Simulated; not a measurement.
Theory: DFT PBE, scalar-relativistic, plane waves, PAW. All cells share a 420 eV cutoff and Γ-centred k meshes spaced at most about 0.3 Å⁻¹ (about 0.25 or finer for metals, 2π included). No spin polarisation in the final relaxations.

Temperature and zero-point effects are left out. All come from trial cells, and lower structures may exist.

**Question.** Which of these relaxed structures of CdHg3Te4 is the lowest in energy?
A.

```cif
data_structure
_symmetry_space_group_name_H-M 'P3m1'
_symmetry_Int_Tables_number 156
_cell_length_a 4.6927
_cell_length_b 4.6927
_cell_length_c 15.3959
_cell_angle_alpha 90.000
_cell_angle_beta 90.000
_cell_angle_gamma 120.000
_cell_volume 293.62
loop_
_atom_site_label
_atom_site_type_symbol
_atom_site_symmetry_multiplicity
_atom_site_Wyckoff_symbol
_atom_site_fract_x
_atom_site_fract_y
_atom_site_fract_z
_atom_site_occupancy
Cd1 Cd 1 b 0.33333 0.66667 0.49980 1
Hg1 Hg 1 b 0.33333 0.66667 0.99992 1
Hg2 Hg 1 c 0.66667 0.33333 0.25061 1
Hg3 Hg 1 c 0.66667 0.33333 0.74969 1
Te1 Te 1 b 0.33333 0.66667 0.18760 1
Te2 Te 1 b 0.33333 0.66667 0.68686 1
Te3 Te 1 c 0.66667 0.33333 0.43837 1
Te4 Te 1 c 0.66667 0.33333 0.93716 1
```

B.

```cif
data_structure
_symmetry_space_group_name_H-M 'R-3m:H'
_symmetry_Int_Tables_number 166
_cell_length_a 4.3438
_cell_length_b 4.3438
_cell_length_c 42.5254
_cell_angle_alpha 90.000
_cell_angle_beta 90.000
_cell_angle_gamma 120.000
_cell_volume 694.88
loop_
_atom_site_label
_atom_site_type_symbol
_atom_site_symmetry_multiplicity
_atom_site_Wyckoff_symbol
_atom_site_fract_x
_atom_site_fract_y
_atom_site_fract_z
_atom_site_occupancy
Cd1 Cd 3 b 0.66667 0.33333 0.83333 1
Hg1 Hg 6 c 0.00000 0.00000 0.74975 1
Hg2 Hg 3 a 0.00000 0.00000 0.00000 1
Te1 Te 6 c 0.66667 0.33333 0.70827 1
Te2 Te 6 c 0.00000 0.00000 0.87400 1
```

**Answer.** A. It has Cd and Hg ordered on wurtzite sites, space group P3m1 (No. 156); the next, B, with Cd and Hg ordered on rock salt sites, space group R-3m (No. 166), lies 155 meV/atom higher. Counting Te atoms around Cd and Hg (those within 1.25 times the shortest such distance or 1.15 times the sum of covalent radii), the lowest has Cd 4, Hg 4 and the next has Cd 6, Hg 6.

Spin–orbit coupling, which can matter for Hg and Te, is left out. Cells relaxed within their symmetry can be saddle points. Some structure types and database cells were kept out of the candidates from the start, so a known form may be missing.

Cost: of two of the runs behind this (PBE cell relaxation; inputs of 8 atoms), the shorter took 19 min of wall time and the longer 48 min, on one thread of Intel Xeon at 2.5 GHz (Skylake/Cascade Lake). Launch command: `dft run input.yaml --threads 1 --pin off --max-ram 2560MiB --backend cpu --events-out ev --progress --plain --runs-dir out`. The hosts were shared with other jobs. The program was a development build.
